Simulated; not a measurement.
A MoS₂ bilayer, stacking A'B, relaxed with r2SCAN+rVV10: 4 runs in a PAW code, each a calculation of independent-particle optics. The sheet's in-plane cell has a = 3.174 Å, b = 3.174 Å (γ = 120.0°), and its outermost atoms lie 9.39 Å apart along the normal. Mo has 6 S at 2.40 Å; S has 3 Mo at 2.40 Å. (Calculated; spin-unpolarised; the phase may be known or hypothetical.)

```xyz
6
Lattice="3.1740 0.0000 0.0000 -1.5870 2.7487 0.0000 0.0000 0.0000 43.3800" Properties=species:S:1:pos:R:3 pbc="T T F"
Mo    0.0000    1.8325   10.8601
S     1.5870    0.9162   12.4145
S     1.5870    0.9162    9.3045
Mo    0.0000    1.8325   17.1399
S     0.0000    0.0000   18.6955
S     0.0000    0.0000   15.5855
```
The sheet repeats along a and b alone.

On meshes this coarse, single peaks can be features of the mesh. No local fields, no excitons; the zone sum runs over the cells of the mesh, and ε∞ includes the bands left out of the spectrum. Up to four peaks are listed, those above 15 % of the tallest and inside the complete range; the four can differ from row to row. Rows marked drawn have settings drawn at random (some not listed).

```
functional  k mesh  broadening (eV)    scissors (eV)  range (eV)  settings  direct gap on the mesh before scissors (eV)  ε∞ xx  ε∞ yy  ε∞ zz  complete up to (eV)  tallest peaks of mean ε₂ (eV)
       PBE   9×9×1              0.1             0.00        0–12    chosen                                         1.69   5.27   5.27   3.24                 12.0            2.65 2.95 3.30 4.40
    r2SCAN   9×9×1              0.1             0.00        0–12    chosen                                         1.79   4.93   4.93   3.07                 12.0            2.85 3.10 4.20 4.65
       PBE   9×9×1              0.1  0.46 (to HSE06)        0–12    chosen                                         1.69   4.77   4.77   3.08                 12.0            3.15 3.40 3.75 4.85
    PBEsol   6×6×1              0.4             0.60        0–10     drawn                                         1.69   4.84   4.84   3.09                 10.0                           3.60
```

A sheet's ε refers to the whole height of the cell: ε − 1 falls as one over that height, zz lacks the depolarisation, and means are over the plane.

The fundamental gap is indirect (1.23 eV with PBE on 9×9×1); the table holds the direct one.

Spin-orbit coupling is left out.

Timing: 4 timed runs behind this (inputs of 6 atoms) took 22 to 46 s of wall time each, on 4 threads of Intel Xeon 6975P-C (Granite Rapids). Launch command: `dft run input.yaml --threads 4 --pin off --max-ram 5529MiB --backend cpu --events-out ev --progress --plain --runs-dir out`. The hosts were shared, and the program was a development build.
